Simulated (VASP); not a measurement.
AlGaAs2: single point with PBEsol

Crystal: AlGaAs2.

```
Al Ga As
1.0
     2.00669    1.15856    6.54570
    -2.00669    1.15856    6.54570
     0.00000   -2.31713    6.54570
Al Ga As
1 1 2
Direct
  0.09014 0.06363 0.86239
  0.43725 0.43790 0.60160
  0.44226 0.43717 0.25089
  0.83348 0.84751 0.95392
```

The cell was built by a generator and needn't be a form met in nature.

```json
{
  "Program": "VASP 6.6.1",
  "Task": "single point",
  "Functional": "PBEsol",
  "Potentials or basis": "VASP PAW PBE potentials, release 64 (Al, Ga_d, As)",
  "Cutoff": "520 eV",
  "k mesh": "4 × 4 × 4",
  "Occupations": "fermi-dirac, width 0.112 eV",
  "Spin": "no spin polarisation",
  "Dipole correction": "no",
  "Further INCAR settings": "ALGO = Fast; EDIFF = 1e-06; NBANDS = 21"
}
```

| Quantity | Value |
| --- | --- |
| Pressure | -0.8 GPa |
| Largest force | 1.464 eV/Å |
| Band gap on the k mesh | 0.50 eV, indirect (least direct gap 0.75 eV) |

Forces in eV/Å, atoms in the order of the input:
```
Al  -0.406 -0.887 -1.091
Ga  -0.210  0.500  1.294
As   0.365  0.314 -0.062
As   0.251  0.073 -0.140
```

Stress tensor (GPa, compression positive):
```
 0.13 -0.86  0.46
-0.86 -0.32 -0.41
 0.46 -0.41 -2.27
```

Levels at points of the mesh, in eV from the valence-band top:
```csv
k point,band 11,band 12,band 13,band 14,band 15,band 16
"(0.00, 0.00, 0.00)",-0.39,-0.15,-0.05,0.70,1.37,3.34
"(0.50, 0.00, 0.00)",-3.03,-2.34,-1.51,1.26,2.27,3.52
"(0.00, 0.50, 0.00)",-3.05,-2.25,-1.46,1.34,2.33,3.56
"(0.00, 0.00, 0.50)",-2.92,-2.43,-1.65,1.37,2.44,3.20
"(0.50, 0.50, 0.00)",-2.49,-1.41,-1.03,0.50,1.20,1.54
"(0.50, 0.00, 0.50)",-2.51,-1.31,-1.02,0.57,1.15,1.77
"(0.00, 0.50, 0.50)",-2.57,-1.38,-0.98,0.56,1.20,1.63
"(0.50, 0.50, 0.50)",-1.18,-0.44,0.00,1.30,1.87,3.58
```

Wall time 2.6 min on 1 thread of AMD EPYC 9R45 96-Core Processor (Zen 5) (shared host), peak memory 0.4 GiB.

Caveat: the k mesh is coarse (spacing up to 0.46 Å⁻¹), so the values aren't converged; the PAW data sets were made with another functional, which shifts forces and pressure a little. A k mesh can miss the band edges.
